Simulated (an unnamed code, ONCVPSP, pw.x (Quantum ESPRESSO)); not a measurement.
**Equation-of-state test of one ONCV potential (Ga (Z = 31))**

gallium, optimised norm-conserving Vanderbilt (ONCV), made with ONCVPSP 4.0.1.1 (patched build) (PBEsol, scalar-relativistic). Core [Ar] 3d10, reference 4s2 4p1. Waves: 4s: rc 1.75 bohr, ncon 3, nbas 7, qcut 3.5 1/bohr, local; 4p: rc 2.15 bohr, ncon 5, nbas 10, qcut 4.5 1/bohr, 2 projectors, debl 3.3 Ha; d scattering state at 0.33 Ha: rc 2.30 bohr, ncon 4, nbas 7, qcut 4.4 1/bohr, 1 projector. Local part: the s channel. Core correction: polynomial model core, fcfact 0.3.

Atomic tests: cutoffs needed: 7.6 Ha and 40 Ha (the cutoffs (Ha) at which the residual kinetic energy of the hardest occupied pseudo-wave falls to 1 and 0.1 mHa per electron); ghost test: no bound ghost flagged; GHOST(+) flagged for d at 405.0 eV; largest excitation error: -198 meV (all-electron minus pseudo) for 4s1 4p0, out of 4 test configurations.

Crystal test: bcc Ga in pw.x 7.5, no spin, 14³ k-points, Fermi–Dirac smearing 0.01 Ry, cutoffs 95/380 Ry. The reference is all-electron LAPW (unnamed code) with the same functional, mesh and smearing; V0 and B0 come from Birch–Murnaghan fits to the pressures at five volumes. Errors are pseudo minus all-electron; Δ is the rms difference of the E(V) curves that follow from these fits, minima aligned, over ±6 % about the mean V0. Mesh and smearing are coarse, so the numbers serve the comparison and aren't converged zero-temperature values; the lattice is a test structure that the element need not adopt.

| V (Å³/atom) | P all-electron (GPa) | P pseudo (GPa) |
| --- | --- | --- |
| 17.214 | 2.71 | 0.40 |
| 17.667 | 0.93 | -1.21 |
| 18.120 | -0.58 | -2.59 |
| 18.573 | -1.88 | -3.76 |
| 19.026 | -2.99 | -4.75 |

All-electron: a0 = 3.298 Å (V0 = 17.94 Å³/atom), B0 = 59.1 GPa.

Pseudopotential: mean pressure error (GPa): -2.02; a0 (Å): 3.260; a0 error (%): -1.16; B0 error (%): +9.2; Δ (meV/atom): 8.3. This is a poor potential for the solid.

Q: At the middle volume, how do free energy and pressure move when the wave cutoff is lowered (ecutrho kept at four times it)?

A:

```csv
cutoff (Ry),shift of F (meV/atom),shift of P (GPa)
43,+17.4,-0.08
57,+10.4,-0.01
76,+4.9,-0.17
```

The run at the middle volume (104 k-points, 6 iterations) took about 13 s on one core of a shared host (Intel(R) Xeon(R) Platinum 8488C, 96 threads, 744 GiB, load 23).
